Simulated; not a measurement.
Computed with an electronic-structure code (plane waves, PAW, 500 eV cutoff): r²SCAN, scalar-relativistic, no spin polarisation, 10×10×10 k-mesh, Gaussian smearing of 0.05 eV. The datasets are the program's generated set soft_2.

A compound XAg has these computed properties.

```yaml
Space_group: Pm-3m (No. 221)
Conventional_cell: a = 3.616 Å, b = 3.616 Å, c = 3.616 Å, α = 90.00°, β = 90.00°, γ = 90.00°
Volume: 23.63 Å³/atom
Band_gap: zero (metallic)
Density_of_states_at_the_Fermi_level: 1.2 states/(eV·atom)
Bader_charges: X 1.28; Ag -1.28 e
f_electrons_orthogonalised_atomic_orbitals: X 13.78
Formation_energy_from_the_elements_0_K_uncorrected: -0.34 eV/atom
Bulk_modulus_Birch–Murnaghan: 55 GPa
Pressure_derivative_B0′: 4.9
```

Sites: X on 1a, Ag on 1b.

**Question.** Which element is X?
A. Hf
B. Yb
C. Er
D. Lu

**Answer.** B. X is Yb, so the compound is YbAg.

The start was a prototype's sites filled with these elements; the Crystallography Open Database holds the compound in this structure.

Without a U the 4f levels of Yb lie too near the Fermi level, so their share of the states there, and what hangs on it, is overstated. No spin–orbit coupling, a notable omission for heavy elements. Spin polarisation wasn't allowed in this run, so with an open shell this may not be the ground state. The relaxed cell is 5 % smaller in volume than the cell of this structure in the Crystallography Open Database (24.89 Å³/atom, 1966).

Run times: 6 of the runs behind this (r2SCAN single point; inputs of 2 atoms) took 6.6 to 21 s of wall time each (median 7.3 s), on 2 threads of Arm Neoverse V2. Launch command: `dft run input.yaml --threads 2 --pin off --max-ram 2662MiB --backend cpu --events-out ev --progress --plain --runs-dir out`. The hosts were shared, so the times are rough. The program was a development build.
